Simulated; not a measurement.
# LuN: the cell at several levels of theory

One table from this session's results is given with a row withheld; the runs are named, their logs left out.

Program: an electronic-structure code. PAW datasets, plane waves, zero pressure. Spin-unpolarised throughout; all numbers are computed.

### The structure to begin with

This is the cell as the run starts from it, not yet at rest; its lengths are not the crystal's.

It is cubic, Fm-3m (No. 225); a = 5.180 Å in the conventional setting, 17.38 Å³ an atom. Lu has 6 N at 2.59 Å; N has 6 Lu at 2.59 Å.

The structure in full:

```
CELL_PARAMETERS angstrom
0.00000 2.59015 2.59015
2.59015 0.00000 2.59015
2.59015 2.59015 0.00000
ATOMIC_POSITIONS crystal
Lu 0.00000 0.00000 0.00000
N 0.50000 0.50000 0.50000
```

Set-up of the first run:

File input.yaml:

```yaml
crystal:
  lattice:
    - [0.0, 2.590149, 2.590149]
    - [2.590149, 0.0, 2.590149]
    - [2.590149, 2.590149, 0.0]
  atoms:
    - { symbol: Lu, position: [0.0, 0.0, 0.0] }
    - { symbol: "N", position: [0.5, 0.5, 0.5] }
kpoints:
  mp_grid: { grid: [8, 8, 8] }
hamiltonian:
  xc: pbe
scf:
  occupations: { method: fermi_dirac, width: 0.02 }
relax:
  f_tol: 0.005
  cell: {}
```

Command:

```console
$ dft run input.yaml --threads 2 --pin off --max-ram 2211MiB --backend cpu --events-out ev --progress --plain --runs-dir out
```

Among the steps run: Relaxing with PBE; Relaxing with r2SCAN; PBEsol: cell and atoms; LDA: cell and atoms; Relaxing with HSE06.

One table of the session follows, with a row left open; its other results are not shown here.

It belongs to the step «The cells side by side». 

| level | a (Å) | volume (Å³/atom) |
| --- | --- | --- |
| PBE | 4.761 | 13.492 |
| r2SCAN | 4.738 | 13.294 |
| PBEsol | 4.702 | 12.994 |
| LDA | ? | ? |
| HSE06 | 4.758 | 13.467 |

Estimate the missing values for LDA.

**Answer.** a (Å): 4.657; volume (Å³/atom): 12.624. In the column «a (Å)» it is the lowest.

LDA gives the smallest cell and PBE the largest; they differ by 6.9 % in volume, a mean of 2.2 % in length. The meshes differ: PBE 8×8×8, r2SCAN 8×8×8, PBEsol 8×8×8, LDA 8×8×8, HSE06 6×6×6.

Wall-clock times with 2 atoms in the input: PBEsol relaxation, 7.2 s; LDA relaxation, 9.2 s; PBE relaxation, 9.4 s; r2SCAN relaxation, 9.4 s; HSE06 relaxation, 2 min. They ran on 2 threads of Arm Neoverse N1. Each time covers all that its run computed. The hosts were shared, so the times are rough. The program was a development build.
